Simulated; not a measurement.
# BeH2 and its competing phases

Level of theory: DFT PBE, scalar-relativistic, plane waves, PAW. All cells share a 420 eV cutoff and Γ-centred k meshes spaced at most about 0.3 Å⁻¹ (2π included). No spin polarisation.

Energies over the elements count from the elements' standard structures at the same level (H₂ as a molecule), with no fitted energy shifts.

These are static total energies at zero pressure. With hydrogen, zero-point motion can shift formation energies by some tens of meV/atom.

The competitors are the elements and 1 reference phase of this chemical system (from databases or known types: BeH2), relaxed at the same level; other known phases may be missing.

The candidate was reached from: 4-connected net, bridging atoms on its edges, bridges bent.

```yaml
crystal:
  lattice:
    - [3.21635, -5.01399, 0.00000]
    - [3.21635, 5.01399, 0.00000]
    - [-1.78096, 0.00000, 3.71998]
  atoms:
    - { symbol: Be, position: [0.81760, 0.43738, 0.80114] }
    - { symbol: Be, position: [0.04652, 0.95348, 0.00000] }
    - { symbol: Be, position: [0.56262, 0.18240, 0.19886] }
    - { symbol: Be, position: [0.89588, 0.10412, 0.50000] }
    - { symbol: H, position: [0.96403, 0.70554, 0.04942] }
    - { symbol: H, position: [0.60579, 0.39421, 0.50000] }
    - { symbol: H, position: [0.71432, 0.28568, 0.00000] }
    - { symbol: H, position: [0.01835, 0.37806, 0.73526] }
    - { symbol: H, position: [0.29446, 0.03597, 0.95057] }
    - { symbol: H, position: [0.86006, 0.91890, 0.67718] }
    - { symbol: H, position: [0.08110, 0.13994, 0.32282] }
    - { symbol: H, position: [0.62194, 0.98165, 0.26474] }
```

Question: Where does it stand against these competitors?

Answer: Too close to call. Its formation energy is -0.048 eV/atom. The lowest competing phase at this composition is this:

```json
{"phase": "BeH2", "space group": "Ibam (No. 72)", "source": "Materials Project", "share of atoms": "1.0000", "ΔE_f (eV/atom)": "-0.053"}
```

The candidate lies level with this phase within the noise. The candidate matches no cell in the subsets of the Crystallography Open Database and the Materials Project at hand. Checks: imaginary modes on a 1×1×2 q mesh (to 105i cm⁻¹). So it is a saddle point, neither stable nor metastable.
